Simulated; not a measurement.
**SrC2 (CaC2 type): other levels of theory at one geometry**

An exercise on one series of results from a longer session: the logs are not shown, and one member is left open.

Computed with an electronic-structure code (DFT at several levels, plane waves, PAW, unless a step's input says otherwise).

2 further runs of the same task are left out: 2 that didn't finish. Runs told in other sessions of the task aren't counted.

### The system as given

It takes space group I4/mmm (No. 139, tetragonal). Conventional cell: a = 4.123 Å, b = 4.123 Å, c = 6.805 Å, α = 90.00°, β = 90.00°, γ = 90.00°. Sr (site symmetry 4/mmm) has 10 C at 2.77 to 2.98 Å in its first shell of neighbours. C (site symmetry 4mm) has 1 C at 1.26 Å in its first shell of neighbours.

As a file:

```cif
data_structure
_symmetry_space_group_name_H-M 'I4/mmm'
_symmetry_Int_Tables_number 139
_cell_length_a 4.1233
_cell_length_b 4.1233
_cell_length_c 6.8050
_cell_angle_alpha 90.000
_cell_angle_beta 90.000
_cell_angle_gamma 90.000
_cell_volume 115.70
loop_
_atom_site_label
_atom_site_type_symbol
_atom_site_symmetry_multiplicity
_atom_site_Wyckoff_symbol
_atom_site_fract_x
_atom_site_fract_y
_atom_site_fract_z
_atom_site_occupancy
Sr1 Sr 2 a 0.00000 0.00000 0.00000 1
C1 C 4 e 0.00000 0.00000 0.40734 1
```

An earlier run at PBE left this cell at 19.283 Å³/atom and 0.00 GPa (12×12×12 mesh), mesh gap 1.70 eV.

Levels to run: PBE+SOC; r²SCAN; PBEsol; LDA; HSE06. Hardware: 2 threads of AMD EPYC 7R43 (Zen 3), shared host.

The first run:

Input file input.yaml:

```yaml
crystal:
  lattice:
    - [-2.0616505603, 2.0616505603, 3.4025188573]
    - [2.0616505603, -2.0616505603, 3.4025188573]
    - [2.0616505603, 2.0616505603, -3.4025188573]
  atoms:
    - { symbol: Sr, position: [0.0, 0.0, 0.0] }
    - { symbol: C, position: [0.4073355613, 0.4073355613, 0.0] }
    - { symbol: C, position: [0.5926644387, 0.5926644387, 0.0] }
basis:
  ecutwfc: 420
  ecutrho_ratio: 4
kpoints:
  mp_grid: { grid: [12, 12, 12] }
hamiltonian:
  xc: pbe
scf:
  occupations: { method: gaussian, width: 0.05 }
output:
  forces: true
  stress: true
  eigenvalues: true
  populations: true
  dos: { projected: true, de: 0.02 }
  write_density: true
  write_potential: true
  elf: true
  volumetric_format: npy
magnetization:
  noncollinear: true
  spin_orbit: true
```

Run with:

```bash
dft run input.yaml --threads 2 --pin off --max-ram 2662MiB --backend cpu --events-out ev --progress --plain --runs-dir out
```

Among the steps run: PBE+SOC; r²SCAN; PBEsol; LDA; HSE06.

One of the session's tables, all rows but one given; the rest of the session is left out.

```
  level  gap on the mesh (eV)  pressure (GPa)
    PBE                  1.70             0.0
    LDA                     ?               ?
 PBEsol                  1.58            -2.0
PBE+SOC                  1.70             0.0
 r²SCAN                  2.02            -1.1
  HSE06                  2.98            -1.4
```

Estimate the missing values for LDA.

The run gave: gap on the mesh (eV): 1.54; pressure (GPa): -4.5. In the column «gap on the mesh (eV)» it is the lowest.

The pressure runs from -4.5 GPa (LDA) to 0.0 GPa (PBE); a negative pressure means that level wants a smaller cell, a positive one a larger cell. The gap is widest with HSE06 (2.98 eV) and narrowest with LDA (1.54 eV). Total energies of different levels have different zeros and can't be compared.

Limits of these values: Warnings in the runs' records: stress scf threshold loose, stress exchange threshold loose.

Wall-clock times with 3 atoms in the input: PBEsol single point, 5.1 s; LDA single point, 5.4 s; r2SCAN single point, 13 s; PBE single point with spin-orbit coupling, 29 s; HSE06 single point, 39 s; PBE single point, 44 s. They ran on 2 threads of AMD EPYC 7R43 (Zen 3). Each time covers all that its run computed. The machines were shared with other jobs. The program was a development build.
